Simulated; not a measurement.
# CaZn2N2: the cell at several levels of theory

An exercise on one series of results from a longer session: the logs are not shown, and one member is left open.

Program: an electronic-structure code. PAW datasets, plane waves, zero pressure. All values are calculated for a non-magnetic cell, which may be hypothetical.

## Starting point

This is the cell as the run starts from it, not yet at rest; its lengths are not the crystal's.

Space group P-3m1 (No. 164), trigonal; conventional cell a = 2.982 Å, c = 4.772 Å, 7.35 Å³ an atom. Around Ca lie 6 N at 2.07 Å; around Zn lie 4 N at 1.83–1.86 Å; around N lie 4 Zn at 1.83–1.86 Å and 3 Ca at 2.07 Å.

As a file:

```
Ca Zn N
1.0
     2.98242    0.00000    0.00000
    -1.49121    2.58285    0.00000
     0.00000    0.00000    4.77187
Ca Zn N
1 2 2
Direct
  0.00000 0.00000 0.00000
  0.33333 0.66667 0.63000
  0.66667 0.33333 0.37000
  0.33333 0.66667 0.24000
  0.66667 0.33333 0.76000
```

The first run:

The input, input.yaml:

```yaml
crystal:
  lattice:
    - [2.98241676, 0.0, 0.0]
    - [-1.49120838, 2.5828486788, 0.0]
    - [0.0, 0.0, 4.771866816]
  atoms:
    - { symbol: Ca, position: [0.0, 0.0, 0.0] }
    - { symbol: Zn, position: [0.3333333333, 0.6666666667, 0.63] }
    - { symbol: Zn, position: [0.6666666667, 0.3333333333, 0.37] }
    - { symbol: "N", position: [0.3333333333, 0.6666666667, 0.24] }
    - { symbol: "N", position: [0.6666666667, 0.3333333333, 0.76] }
kpoints:
  mp_grid: { grid: [12, 12, 6] }
hamiltonian:
  xc: pbe
scf:
  occupations: { method: fermi_dirac, width: 0.02 }
relax:
  f_tol: 0.005
  cell: {}
```

On the command line:

```bash
dft run input.yaml --threads 4 --pin off --max-ram 7372MiB --backend cpu --events-out ev --progress --plain --runs-dir out
```

Steps of the session up to this table: Relaxing with PBE; Relaxation with r2SCAN; Relaxation with PBEsol; LDA: cell and atoms.

One table of the session follows, with a row left open; its other results are not shown here.

It belongs to the step «The cells side by side». 

```
 level  a (Å)  c (Å)  volume (Å³/atom)
   PBE  3.472  6.044            12.617
r2SCAN      ?      ?                 ?
PBEsol  3.423  5.944            12.065
   LDA  3.383  5.869            11.636
```

Q: Estimate the row for r2SCAN from the others.

As computed: a (Å): 3.440; c (Å): 5.978; volume (Å³/atom): 12.254. In the column «a (Å)» it lies between PBEsol (3.423) and PBE (3.472).

In words: The first relaxation changed the volume by +71.6 % from the start. The volume runs from LDA (least) to PBE (most), a spread of 8.4 %, or 2.7 % in length if all axes shared it alike. The meshes differ: PBE 12×12×6, r2SCAN 12×12×4, PBEsol 12×12×4, LDA 12×12×4.

Wall-clock times with 5 atoms in the input: PBEsol relaxation, 13 s; LDA relaxation, 14 s; r2SCAN relaxation, 23 s; PBE relaxation, 41 s. They ran on 4 threads of Intel Xeon Platinum 8375C (Ice Lake). Each time covers all that its run computed. The hosts were shared, and the program was a development build.
